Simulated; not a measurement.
Method: DFT PBE, scalar-relativistic, plane waves, PAW. All cells share a 420 eV cutoff and Γ-centred k meshes spaced about 0.3 Å⁻¹ or finer (0.25 for metals, 2π included). No spin polarisation in the final relaxations.

All energies are static (0 K, no zero-point motion). All come from trial cells, and lower structures may exist.

**Question.** These unrelaxed guesses for GeCl5 are each relaxed within their symmetry. Order them by the energy at which they end, lowest first.
A.

```xyz
12
Lattice="6.8500 0.0000 0.0000 -3.4250 5.9323 0.0000 0.0000 0.0000 7.7000" Properties=species:S:1:pos:R:3 pbc="T T T"
Ge    0.0000    3.9548    1.9250
Ge    3.4250    1.9774    5.7750
Cl    1.8632    5.0306    1.9250
Cl    0.0000    1.8034    1.9250
Cl   -1.8632    5.0306    1.9250
Cl    0.0000    3.9548    4.1734
Cl    0.0000    3.9548    7.3766
Cl    3.4250    4.1289    5.7750
Cl    5.2882    0.9017    5.7750
Cl    1.5618    0.9017    5.7750
Cl    3.4250    1.9774    3.5266
Cl    3.4250    1.9774    0.3234
```

B.

```xyz
12
Lattice="6.5000 0.0000 0.0000 -3.2500 5.6292 0.0000 0.0000 0.0000 8.8000" Properties=species:S:1:pos:R:3 pbc="T T T"
Ge    0.0000    3.7528    2.3496
Ge    3.2500    1.8764    6.4504
Cl    0.0000    0.0000    1.0032
Cl    0.0000    0.0000    7.7968
Cl    4.7775    2.7583    1.6500
Cl    1.7225    2.7583    1.6500
Cl    3.2500    0.1126    1.6500
Cl    0.0000    3.7528    4.4616
Cl    0.0000    5.5165    7.1500
Cl   -1.5275    2.8709    7.1500
Cl    1.5275    2.8709    7.1500
Cl    3.2500    1.8764    4.3384
```

**Answer.** B (ends in P-3m1, 0 meV/atom), A (ends in P6_3/mmc, 271 meV/atom).

Weakly bound directions are ill-defined at this level, which has no dispersion term (P-3m1, P6_3/mmc), and this can change margins and order among such cells. A magnetic state wasn't ruled out in cells without spin, among them P6_3/mmc. The P-3m1 cell has imaginary phonons, to 12i cm⁻¹. Without a clear test, and held by symmetry: P6_3/mmc. Some candidate types were left out of the draw beforehand, so a known form may be missing.

Run times: 4 of the runs behind this (PBE cell relaxation; inputs of 12 atoms) took 33 to 73 s of wall time each, on one thread of Arm Neoverse V2. Launch command: `dft run input.yaml --threads 1 --pin off --max-ram 2560MiB --backend cpu --events-out ev --progress --plain --runs-dir out`. The hosts were shared, and the program was a development build.
